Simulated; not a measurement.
Anatase PbO2, relaxed with r2SCAN. The symmetry is I4_1/amd (No. 141, tetragonal); a = 4.228 Å, c = 10.741 Å in the conventional setting, 16.00 Å³ an atom. Around Pb lie 6 O at 2.17–2.18 Å; around O lie 3 Pb at 2.17–2.18 Å.

```
CELL_PARAMETERS angstrom
-2.11420 2.11420 5.37072
2.11420 -2.11420 5.37072
2.11420 2.11420 -5.37072
ATOMIC_POSITIONS crystal
Pb 0.75000 0.25000 0.50000
Pb 0.00000 0.00000 0.00000
O 0.54790 0.04790 0.50000
O 0.79790 0.79790 0.00000
O 0.20210 0.20210 0.00000
O 0.95210 0.45210 0.50000
```

The questions ask for values computed with an electronic-structure code on this geometry. Non-magnetic throughout. Whether this structure exists isn't addressed.

Given (8×8×8 mesh): With LDA the bands overlap by 0.12 eV (counted from 1, band 26 peaks at P and band 27 bottoms out at Γ): no gap.

Q: Estimate the gap with PBE on 8×8×8.

A: With PBE the bands overlap by 0.04 eV (counted from 1, band 26 peaks at P and band 27 bottoms out at Γ): no gap.

Q: What does PBE+SOC give for the gap (8×8×8 mesh)?

A: With PBE+SOC the bands overlap by 0.01 eV (counted from 1, band 52 peaks at P and band 53 bottoms out at Γ): no gap. Spin-orbit coupling itself accounts for +0.025 eV.

Q: Estimate the gap with HSE06 on 6×6×6.

A: The HSE06 gap is indirect, 0.69 eV (M–S (0.79 of the way from M) to Γ), below the direct gap of 1.40 eV at Γ.

Only the levels marked +SOC include spin-orbit coupling.

Overlapping bands make a metal at that level, for which these meshes are coarse; small forces, stresses and energy differences are uncertain. A small overlap in a semilocal functional can be an artefact that a hybrid or GW lifts.

Run times: 6 timed runs behind this (inputs of 6 atoms) took 4.2 to 77 s of wall time each (median 21 s), on 2 threads of AMD EPYC 7R13 (Zen 3), plus one NVIDIA H100 GPU for 2 of the runs. Of these: LDA single point, 4.2 s on 2 threads; PBE band structure, 5.7 s on 2 threads; PBE relaxation, 31 s on 2 threads; r2SCAN relaxation, 52 s on 2 threads; HSE06 single point, 77 s on one NVIDIA H100 GPU, with 2 threads. Each time covers all that its run computed. The hosts were shared, and the program was a development build.
